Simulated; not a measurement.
All numbers below come from DFT PBE, scalar-relativistic, plane waves, PAW. Settings: cutoff 420 eV, Γ-centred meshes spaced at most about 0.3 Å⁻¹, and about 0.25 Å⁻¹ or finer for metals (2π included), Gaussian smearing. No spin polarisation.

These are static total energies at zero pressure.

Task: Order these relaxed structures of Al4GeRu by energy, lowest first, with the energy over the lowest of them.
A.

```
Al Ge Ru
1.0
     4.58823    0.00000    0.00000
    -2.29411    3.97352    0.00000
     0.00000    0.00000    5.23260
Al Ge Ru
4 1 1
Direct
  0.33333 0.66667 0.25387
  0.33333 0.66667 0.74613
  0.66667 0.33333 0.74613
  0.66667 0.33333 0.25387
  0.00000 0.00000 0.00000
  0.00000 0.00000 0.50000
```

B.

```
Al Ge Ru
1.0
     0.00000    3.63325    3.63325
     3.63325    0.00000    3.63325
     3.63325    3.63325    0.00000
Al Ge Ru
4 1 1
Direct
  0.37559 0.37559 0.37559
  0.87323 0.37559 0.37559
  0.37559 0.37559 0.87323
  0.37559 0.87323 0.37559
  0.00000 0.00000 0.00000
  0.75000 0.75000 0.75000
```

C.

```
Al Ge Ru
1.0
    -2.94608    2.94608    3.11252
     2.94608   -2.94608    3.11252
     2.94608    2.94608   -3.11252
Al Ge Ru
4 1 1
Cartesian
  1.4730 1.4730 1.5563
  -1.4730 1.4730 1.5563
  1.4730 1.4730 -1.5563
  1.4730 -1.4730 1.5563
  0.0000 0.0000 0.0000
  0.0000 0.0000 3.1125
```

Result: C (0 meV/atom), A (168 meV/atom), B (244 meV/atom). Forms: C I4/mmm; A P6/mmm; B F-43m. Counting Al or Ru atoms around Ge (for each partner element, those within 1.25 times its shortest distance or 1.15 times the sum of covalent radii, where it is the nearest in units of that sum or under 1.3; a plus sign parts groups by distance over the sum of covalent radii; the shortest distance is added where it exceeds 1.18 times the sum of covalent radii): C has Ge 10; A has Ge 2+12; B has Ge 16 from 3.0 Å. All come from invented guesses. Shaken at random and relaxed again, A falls into a cell with space group P1 (No. 1), 0.30 eV/atom lower and the lowest form computed, so it is a saddle point or a shallow minimum.

Cells without such a test can be saddle points. Some candidate types were left out of the draw beforehand, so a known form may be missing.
